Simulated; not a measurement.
Input

```yaml
crystal:
  lattice:
    - [3.484153664, 0.0, 0.0]
    - [-1.742076832, 3.0173655837, 0.0]
    - [0.0, 0.0, 5.5867162136]
  atoms:
    - { symbol: Gd, position: [0.3333333333, 0.6666666667, 0.25], spin: 7.214 }
    - { symbol: Gd, position: [0.6666666667, 0.3333333333, 0.75], spin: 7.214 }
hamiltonian:
  xc: lda
  pseudopotentials:
    kind: paw
    paw:
      Gd: "pseudopotentials/Gd.paw"
basis:
  ecutwfc: 420
  fft_grid_basis: typed
kpoints:
  mp_grid: { grid: [10, 10, 6], shift: [0, 0, 0] }
magnetization:
  spin_polarized: true
scf:
  occupations: { method: methfessel_paxton, width: 0.3 }
  lower_state_search: "off"
output:
  stress: true
  write_density: true
  write_potential: true
  elf: true
  volumetric_format: npy
```

Terminal output

```
Warning: the record states the generating functional pbe (its physics header spells it `PBE`), which answers neither for hamiltonian.xc's functional nor for the lda family's — results may be inconsistent (PPs are generated against a specific XC)
Engine: dft, aarch64-unknown-linux-gnu
Pseudopotentials: kind: paw
Pseudopotential: Gd, paw, valence charge 18, recommended cutoff 420 eV (normal) 
Functional definition: SPW92
  exchange = slater_x
  correlation = pw_c
Crystal: 2 atoms, lattice volume = 58.733 Å³
Basis set: ecut = 420 eV, 1117 PW (Γ)
Bands: 31, of which v1, the nominal top of the filled ones, is band 18 counted from 1 (17 counted from 0)
Symmetry: 24 space group operations
Space group: P63/mmc (ITA 194), of the structure as read, at distance tolerance 3.9e-5 Å
Magnetic group: BNS 194.263 (UNI 1493), of the structure as read, at distance tolerance 3.9e-5 Å
k-points: 56 of 600
Non-local potential: Gd, projectors of the file, l = 0: 3, l = 1: 2, l = 2: 2, l = 3: 3
PAW form: soft (Blöchl's): semilocal exchange-correlation on the pseudo side does not see the compensation charge
PAW frozen core: Gd, regenerated for the run's functional, and the local potential with it (the file was generated under x = pbe(κ = 0.804, μ = 0.2195149727645171), c = pbe(β = 0.06672455060314922))
PAW one-centre angular grid: Gd, 590 points (default); XC on 64 Gauss nodes
Initial density: superposition of atomic densities (chi_scale 0.1, normalization cell)
Starting moments: Σ|m| = 14.428 μB on 2 of 2 sites
Initial wavefunctions: pseudopotential atomic-orbital guess
Functional: x = slater, c = lda
SCF iter   1: F=—  HF=-18249.304443 eV  |F-HF|=—  |Δ(HF+E_count)|=         —  Δρ=3.06e-1 (↑2.35e-1 ↓3.06e-1)  dr2=2.94e0  dr2_m=3.93e1  M=15.876 μB ∫|m|=15.876 μB  β_m=1.00  ethr=3.10e-3  ⟨swp⟩=4.9  Hψ=11321  notcnv=0
spin=Collinear: Kerker preconditioning applied to the charge; magnetization (m = ρ↑ − ρ↓) channel mixes plain (no charge-response kernel on spin).
SCF iter   2: F=—  HF=-18242.891838 eV  |F-HF|=—  |Δ(HF+E_count)|=    6.41e0  S|Δr|=    0.00e0  Δρ=1.33e-2 (↑1.33e-2 ↓1.20e-2)  dr2=4.45e-2  dr2_m=6.83e-2  M=14.752 μB ∫|m|=14.752 μB  β_m=0.30  ethr=3.10e-3  ⟨swp⟩=2.1  Hψ=7812  notcnv=0  defer=74
SCF iter   3: F=—  HF=-18248.701570 eV  |F-HF|=—  |Δ(HF+E_count)|=    5.81e0  S|Δr|=    0.00e0  Δρ=3.83e-2 (↑6.05e-3 ↓3.83e-2)  dr2=9.12e-1  dr2_m=1.84e-1  M=15.358 μB ∫|m|=15.358 μB  β_m=1.00  ethr=1.24e-4  ⟨swp⟩=2.0  Hψ=6939  notcnv=0  defer=73
SCF iter   4: F=—  HF=-18250.674278 eV  |F-HF|=—  |Δ(HF+E_count)|=    1.97e0  S|Δr|=    0.00e0  Δρ=4.52e-2 (↑9.48e-3 ↓4.52e-2)  dr2=1.01e0  dr2_m=2.71e-1  M=14.393 μB ∫|m|=14.393 μB  β_m=0.30  ethr=1.24e-4  ⟨swp⟩=2.6  Hψ=7368  notcnv=0  defer=69
SCF iter   5: F=—  HF=-18252.249341 eV  |F-HF|=—  |Δ(HF+E_count)|=    1.58e0  S|Δr|=    0.00e0  Δρ=1.40e-2 (↑9.48e-3 ↓1.40e-2)  dr2=2.43e-2  dr2_m=7.25e-2  M=15.001 μB ∫|m|=15.001 μB  β_m=1.00  ethr=1.24e-4  ⟨swp⟩=2.0  Hψ=6948  notcnv=0  defer=67
SCF iter   6: F=—  HF=-18252.825176 eV  |F-HF|=—  |Δ(HF+E_count)|=   5.76e-1  S|Δr|=    0.00e0  Δρ=8.84e-3 (↑2.42e-3 ↓8.84e-3)  dr2=3.64e-2  dr2_m=1.08e-2  M=14.765 μB ∫|m|=14.765 μB  β_m=0.30  ethr=6.76e-5  ⟨swp⟩=2.0  Hψ=5040  notcnv=0  defer=69
...
SCF iter  15: F=—  HF=-18253.640676 eV  |F-HF|=—  |Δ(HF+E_count)|=   1.02e-3  S|Δr|=    0.00e0  Δρ=2.63e-4 (↑8.84e-5 ↓2.63e-4)  dr2=6.67e-5  dr2_m=5.25e-6  M=14.844 μB ∫|m|=14.844 μB  β_m=0.74  ethr=6.38e-7  ⟨swp⟩=2.0  Hψ=6495  notcnv=0  defer=65
SCF iter  16: F=—  HF=-18253.640656 eV  |F-HF|=—  |Δ(HF+E_count)|=   2.00e-5  S|Δr|=    0.00e0  Δρ=4.74e-5 (↑4.74e-5 ↓4.17e-5)  dr2=4.97e-6  dr2_m=2.78e-7  M=14.841 μB ∫|m|=14.841 μB  β_m=0.80  ethr=1.85e-7  ⟨swp⟩=1.1  Hψ=3790  notcnv=0  defer=65
SCF iter  17: F=—  HF=-18253.640657 eV  |F-HF|=—  |Δ(HF+E_count)|=   1.41e-6  S|Δr|=    0.00e0  Δρ=6.69e-5 (↑2.65e-5 ↓6.69e-5)  dr2=1.36e-6  dr2_m=8.10e-7  M=14.839 μB ∫|m|=14.839 μB  β_m=0.90  ethr=1.38e-8  ⟨swp⟩=2.2  Hψ=5511  notcnv=0  defer=65
SCF iter  18: F=-18253.640658 eV  HF=-18253.640658 eV  |F-HF|=2.80e-8  |Δ(HF+E_count)|=   8.77e-7  S|Δr|=    0.00e0  Δρ=6.76e-6 (↑5.34e-6 ↓6.76e-6)  dr2=2.34e-8  dr2_m=1.63e-8  M=14.838 μB ∫|m|=14.838 μB  ethr=2.78e-10  ⟨swp⟩=11.1  Hψ=25638  notcnv=0
SCF 1 converged in 18 iterations: F = -18253.640658 eV  dr2 = 2.34e-8
this state was not tested for a lower state beside it, because cold or Methfessel-Paxton smearing, or corrected tetrahedra, fill the levels in a way that the test cannot read (fill_not_monotonic; see scf.lower_state_search)
SCF converged after 18 iterations
Magnetization: 14.8376 μB (25.4188 up, 10.5812 down)
Absolute magnetization: 14.8376 μB (∫|ρ↑−ρ↓|, with the PAW one-centre terms)
Spin contamination: 0.0273 ħ² per cell (⟨S²⟩ above its minimum at these occupations)
Per-site moments (μB) at R_I (Å): [(7.220120814372674, 1.4199405099379734), (7.220120814372673, 1.4199405099379734)]
Free energy (F): -18253.640658 eV
Harris-Foulkes:  -18253.640658 eV  (|F-HF|=2.80e-8)
Internal energy: -18253.707181 eV  (E = F + TS)
E sigma→0 (E₀):  -18253.657289 eV
Entropy (-TS):   0.066523 eV (33.261 meV/atom)
Fermi energy:    13.665427 eV
--- Per-component energies (eV) ---
  E_band       = -5.073840
  E_kinetic    = 809.828967
  E_local      = -3989.404159  (includes V_loc(G=0)·N_el)
  E_nonlocal   = 593.295644
  E_hartree    = 1653.019732
  E_xc         = -463.192183
  E_vxc        = -505.729548  (∫ρ·V_xc dr)
  E_paw        = -12492.525513  (= ΣΔE_a)
  E_vpaw       = -219.115001  (= ΣTr[D̂ρ^β])
  E_aug_tail   = 0.000000  (compensation charges beyond the density's cutoff)
  E_ewald      = -4367.287735
  E_core_change = 2.558066  (= ΣΔE_core)
  E_smearing   = 0.066523  (= −TS)
  E_closure    = 0.000000  (closes the sum)
  Σ components = -18253.640658   (vs F -18253.640658, Δ=0.00e0)
--- Stress (GPa, compression-positive) ---
       -0.519491       0.000000       0.000000
       -0.000000      -0.519491       0.000000
        0.000000       0.000000      -0.649119
  P = ⅓ Tr σ = -0.5627 GPa (-5.627 kbar)
--- Band table (eV; the first three rows and the last of 112) ---
  k-point 0 ↑: bands = ["-31.2628", "-31.1492", "-9.2512", "-8.3570", "-8.3570", "-8.2099", "-8.2099", "-8.1872", "8.5845", "9.1418", "9.1514", "9.1642", "9.2144", "9.2144", "9.2180", "9.2180", "9.2463", "9.2463", "9.2714", "9.2984", "9.2984", "9.3408", "9.3476", "11.1074", "15.1074", "15.1074", "15.2379", "15.3840", "15.8215", "15.8215", "16.5311"]
  k-point 1 ↑: bands = ["-31.2553", "-31.1569", "-9.1858", "-8.3473", "-8.3473", "-8.2654", "-8.2199", "-8.2199", "8.8080", "9.1297", "9.1563", "9.1721", "9.1915", "9.1915", "9.2279", "9.2279", "9.2498", "9.2498", "9.2667", "9.3114", "9.3114", "9.3412", "9.3471", "11.0787", "15.0030", "15.0030", "15.0040", "15.0598", "15.6528", "15.6528", "16.8750"]
  k-point 2 ↑: bands = ["-31.2347", "-31.1779", "-9.0035", "-8.4733", "-8.3206", "-8.3206", "-8.2471", "-8.2471", "9.1189", "9.1395", "9.1801", "9.1801", "9.2009", "9.2009", "9.2009", "9.2524", "9.2851", "9.2851", "9.3215", "9.3215", "9.3425", "9.3459", "9.4242", "10.8490", "14.4137", "14.6478", "14.9171", "14.9171", "15.3082", "15.3082", "17.6263"]
  k-point 55 ↓: bands = ["-28.1347", "-28.1347", "-6.8692", "-6.8692", "-6.5421", "-6.5421", "-6.0581", "-6.0581", "13.1126", "13.1126", "13.6426", "13.6426", "14.0653", "14.0653", "14.1269", "14.1269", "14.1618", "14.1618", "14.2636", "14.2636", "14.3547", "14.3547", "14.4964", "14.4964", "14.7792", "14.7792", "15.4385", "15.4385", "17.4617", "17.4617", "20.2618"]
```

Launched by

```sh
dft run input.yaml --threads 2 --pin off --max-ram 5120MiB --backend cpu --events-out ev --progress --plain --runs-dir out
```

On 2 threads of Arm Neoverse V1 (shared host) this took about 11 s of wall time and 21 s of CPU time, with 0.4 GiB at the peak.

With an open f shell the SCF can settle in more than one state.
